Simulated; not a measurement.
## Notes on a calculation: AcN (zincblende structure)

The computed numbers are results of PBEsol, scalar-relativistic (no spin polarisation) in a plane-wave PAW code at 600 eV, Γ-centred 10×10×10 mesh, 0.05 eV Gaussian smearing. The datasets are the program's generated set soft_2.

The cell came from substitution into a structure type; whether the compound takes it is for experiment to say.

The first cell:

```xyz
2
Lattice="0.0000 3.0476 3.0476 3.0476 0.0000 3.0476 3.0476 3.0476 0.0000" Properties=species:S:1:pos:R:3 pbc="T T T"
Ac    0.0000    0.0000    0.0000
N     1.5238    1.5238    1.5238
```

The first steps of the search for zero pressure:

```
run   level    k-mesh        kind  V (Å³/atom)  P (GPa)  gap on the mesh (eV)
  1  PBEsol  10×10×10  fixed cell        28.31     -9.8                  0.08
  2  PBEsol  10×10×10  fixed cell        26.89     -7.4                  0.09
```

Q: At which volume does PBEsol reach zero pressure?

A: 24.00 Å³/atom, about 15.2 % under the start.

The steps that followed:

```
run   level    k-mesh        kind  V (Å³/atom)  P (GPa)  E − E(final) (meV/atom)  gap on the mesh (eV)
  3  PBEsol  10×10×10  fixed cell        25.55     -4.5                     22.8                  0.10
  4  PBEsol  10×10×10  fixed cell        24.27     -0.9                      0.8                  0.09
  5  PBEsol  10×10×10  fixed cell        24.00      0.0                      0.0                  0.08
```

The cell is relaxed to zero pressure at this level.

The final structure (symmetry read at 0.01 Å). Symmetry: F-43m, No. 216, cubic system. The conventional cell has a = 5.769 Å, b = 5.769 Å, c = 5.769 Å, α = 90.00°, β = 90.00°, γ = 90.00°. Around Ac (site symmetry -43m) lie 4 N at 2.50 Å. Around N (site symmetry -43m) lie 4 Ac at 2.50 Å. (Neighbours are counted to 15 % beyond the shortest distance.)

```csv
atom,site,symmetry,x,y,z
Ac,4a,-43m,0.0000,0.0000,0.0000
N,4d,-43m,0.2500,0.2500,0.7500
```

At the final geometry the gap, band path included, is 0.08 eV (close to the smearing width). The equation of state gives B0 = 80 GPa and B0′ = 3.6. Against the elements' standard states, run alike and uncorrected, the formation energy is -1.09 eV/atom. The runs in the table took roughly 1.4 core-minutes.

**Reading the result.**

Formal charges Ac³⁺, N³⁻ balance and leave closed shells on every ion, so a band insulator is expected, and the gap is 0.08 eV (close to the smearing width).

For elements this heavy, spin–orbit coupling would shift levels and gaps; it isn't included here.
